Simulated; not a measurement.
# PbF4 from a semilocal functional to hybrids

```xyz
5
Lattice="-2.1581 2.1581 3.8874 2.1581 -2.1581 3.8874 2.1581 2.1581 -3.8874" Properties=species:S:1:pos:R:3 pbc="T T T"
Pb    0.0000    0.0000    0.0000
F     0.0000    2.1581    0.0000
F     2.1581    0.0000    0.0000
F     0.0000    0.0000    1.9901
F     0.0000    0.0000    5.7847
```

All runs: unnamed code, plane waves and PAW, scalar-relativistic (no spin–orbit coupling), 4×4×4 k-mesh, Gaussian smearing of 0.05 eV, no spin polarisation. Semilocal reference PBE: gap 1.97 eV, pressure 3.5 GPa. The hybrids carry no U.

Question: Order these functionals by the gap that they give, smallest first.
A. PBE0
B. PBE0-type hybrid with an exact-exchange fraction taken as 1/ε∞
C. HSE06
D. HSE06-type hybrid with a screening parameter of 0.1 Å⁻¹
E. r2SCAN0-type hybrid with an exact-exchange fraction of 0.15

Answer: C (3.67 eV), E (3.87 eV), D (4.03 eV), A (4.42 eV), B (5.09 eV).

Question: What are the full results?

Answer: 
```json
{"functional": "HSE06", "gap": "3.67 eV", "pressure (GPa)": "-2.4", "stress xx / yy / zz (GPa)": "-1.4 / -1.4 / -4.4", "cutoff (eV)": "420", "core-seconds": "45"}
{"functional": "r2SCAN0-type hybrid with an exact-exchange fraction of 0.15", "gap": "3.87 eV", "pressure (GPa)": "-4.3", "stress xx / yy / zz (GPa)": "-3.4 / -3.4 / -6.1", "cutoff (eV)": "500", "core-seconds": "59"}
{"functional": "HSE06-type hybrid with a screening parameter of 0.1 Å⁻¹", "gap": "4.03 eV", "pressure (GPa)": "-2.5", "stress xx / yy / zz (GPa)": "-1.5 / -1.5 / -4.6", "cutoff (eV)": "420", "core-seconds": "46"}
{"functional": "PBE0", "gap": "4.42 eV", "pressure (GPa)": "-2.5", "stress xx / yy / zz (GPa)": "-1.5 / -1.5 / -4.5", "cutoff (eV)": "420", "core-seconds": "45"}
{"functional": "PBE0-type hybrid with an exact-exchange fraction taken as 1/ε∞", "gap": "5.09 eV", "pressure (GPa)": "-4.1", "stress xx / yy / zz (GPa)": "-2.9 / -2.9 / -6.6", "cutoff (eV)": "420", "core-seconds": "130"}
```

In the PBE0 form the gap grows almost linearly with the exact-exchange fraction, by 0.97 eV for each tenth. HSE06 has the same quarter of exact exchange as PBE0 but screens its long-range part, and its gap is 0.75 eV narrower. The dielectric-dependent PBE0 form takes the fraction 0.321 = 1/ε∞, that is ε∞ = 3.1. On shared hosts the hybrid runs at the reference's cutoff took roughly 16 to 45 times the core time of the semilocal one on the same mesh, with some more bands.

Caveats: core times come from shared hosts and scatter; gaps are read on a coarse mesh; in at least one run the atoms feel forces of over 1 eV/Å; stress loosely converged; the cell was built on a prototype listed for this compound, which may not be its ambient form.

Hardware for the timed runs behind this: 4 threads of Arm Neoverse V1. The machines were shared, and the program was a development build.
